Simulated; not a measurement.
The elements of this relaxed trial crystal are hidden behind letters.

```
lattice vectors (Å)
   5.6349    0.0000    0.0000
   0.0000    5.6349    0.0000
   0.0000    0.0000    5.6349
fractional positions
X 0.5000 0.0000 0.5000
X 0.5000 0.5000 0.0000
X 0.0000 0.5000 0.5000
Z 0.0000 0.0000 0.0000
Q 0.2441 0.7559 0.7559
Q 0.2441 0.2441 0.2441
Q 0.7559 0.7559 0.2441
Q 0.7559 0.2441 0.7559
```

These are results of DFT PBE, scalar-relativistic, plane waves, PAW, not measurements. Plane waves to 420 eV, a 4×4×4 mesh through Γ for the 8-atom cell and 0.02 eV Gaussian smearing; no spin polarisation.

- Space group: P-43m (No. 215)
- Conventional cell: a = 5.635 Å
- Volume per atom: 22.37 Å³
- Density: 2.47 g/cm³
- Energy over the elements: −1.269 eV/atom
- Gap on the 4×4×4 mesh of the 8-atom cell: 2.88 eV

Energies are uncorrected and count from the elements' standard states at the same level.

Question: X is an s-block element of period 3, Z is a d-block element of period 4 and Q is a p-block element of period 3. Which elements are they?

Answer: X = Mg, Z = Zn, Q = S, so the formula is Mg3ZnS4. Density times volume gives a mean mass of 2.47 × 22.37/1.6605 = 33.3 u per atom, and this set has 33.3 u. Mg has 4 S at 2.46 Å; Zn has 4 S at 2.38 Å; S is surrounded by 1 Zn at 2.38 Å and 3 Mg at 2.46 Å. Other sets within the hints have nearly the same mass, so mass alone doesn't settle it; this one was computed.

Kohn–Sham gaps at this level usually fall short of measured ones. A later test with randomly moved atoms came back to the same energy, though modes that don't fit the test's cell weren't probed.

Wall times with 8 atoms in the input, where recorded: PBE single point, 3.8 s; PBE cell relaxation (2 runs), 15 to 19 s each. They ran on one thread of Intel Xeon 6975P-C (Granite Rapids). Launch command: `dft run input.yaml --threads 1 --pin off --max-ram 2560MiB --backend cpu --events-out ev --progress --plain --runs-dir out`. The times give a sense of scale, and aren't a controlled comparison. The hosts were shared, so the times are rough. The program was a development build.
